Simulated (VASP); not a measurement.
# BP in VASP 6.6.1, single-point calculation

INCAR

```
GGA = PE
LASPH = .TRUE.
NSW = 0
ENCUT = 350
ISIF = 2
LCHARG = .FALSE.
LREAL = .FALSE.
NELM = 51
EDIFF = 1E-7
SIGMA = 0.02
ISPIN = 2
MAGMOM = 2 2
NBANDS = 11
PREC = Accurate
IBRION = -1
LWAVE = .FALSE.
ISMEAR = -1
```

KPOINTS

```
KPOINTS created by Atomic Simulation Environment
0
Gamma
8 8 8
0 0 0
```

POSCAR

```
B  P
 1.0000000000000000
    -0.0407000000000000    2.2532999999999999    2.1894999999999998
     2.2153999999999998   -0.0424000000000000    2.1911999999999998
     2.1730999999999998    2.2126999999999999   -0.0002000000000000
 B   P
   1   1
Cartesian
  2.1913829799999998  2.2465101999999999  0.2453413800000000
  2.1145008700000001  2.1085532700000003  2.2555486200000003
```

The recommended PBE PAW datasets give the neutral cell 8 valence electrons.

Command

```
mpirun -np 1 vasp_std
```

Task: How does this run end, and what does it give?

Result: It converged. Results: pressure -8.3 GPa; largest force 0.60 eV/Å; magnetic moment of the cell 0.00 μB.

OSZICAR

```
N       E                     dE             d eps       ncg     rms          rms(c)
DAV:   1     0.578229757082E+01    0.57823E+01   -0.27249E+03 11646   0.434E+02
DAV:   2    -0.858802121986E+01   -0.14370E+02   -0.13837E+02 15236   0.840E+01
DAV:   3    -0.894076071323E+01   -0.35274E+00   -0.34956E+00 13914   0.112E+01
DAV:   4    -0.894177432690E+01   -0.10136E-02   -0.10135E-02 13148   0.732E-01
DAV:   5    -0.894177792652E+01   -0.35996E-05   -0.35993E-05 13927   0.392E-02    0.920E+00
DAV:   6    -0.107464737039E+02   -0.18047E+01   -0.63540E-01 12015   0.496E+00    0.412E+00
DAV:   7    -0.107695059954E+02   -0.23032E-01   -0.17480E-01 13378   0.216E+00    0.250E+00
DAV:   8    -0.107705968001E+02   -0.10908E-02   -0.14804E-02 13256   0.679E-01    0.949E-01
DAV:   9    -0.107708761773E+02   -0.27938E-03   -0.31935E-03 12899   0.325E-01    0.240E-01
DAV:  10    -0.107712458990E+02   -0.36972E-03   -0.71122E-04 12580   0.176E-01    0.704E-02
DAV:  11    -0.107712761762E+02   -0.30277E-04   -0.80351E-05 12672   0.605E-02    0.436E-02
DAV:  12    -0.107712793715E+02   -0.31953E-05   -0.11821E-05 13438   0.213E-02    0.139E-02
DAV:  13    -0.107712804456E+02   -0.10741E-05   -0.26553E-06 12656   0.114E-02    0.538E-03
DAV:  14    -0.107712808271E+02   -0.38148E-06   -0.10454E-06 12279   0.743E-03    0.174E-03
DAV:  15    -0.107712808702E+02   -0.43045E-07   -0.99655E-08  9236   0.249E-03
   1 F= -.10771281E+02 E0= -.10771000E+02  d E =-.562261E-03  mag=     0.0000
```

On sound settings PBE gives a gap of -4.56 eV on its mesh and a pressure of -8.1 GPa for the intended cell.

Run time: the VASP run behind this (2 atoms in its input) took 63 s of wall time on one MPI rank of Intel Xeon Platinum 8488C. The host was shared, so the time is rough.
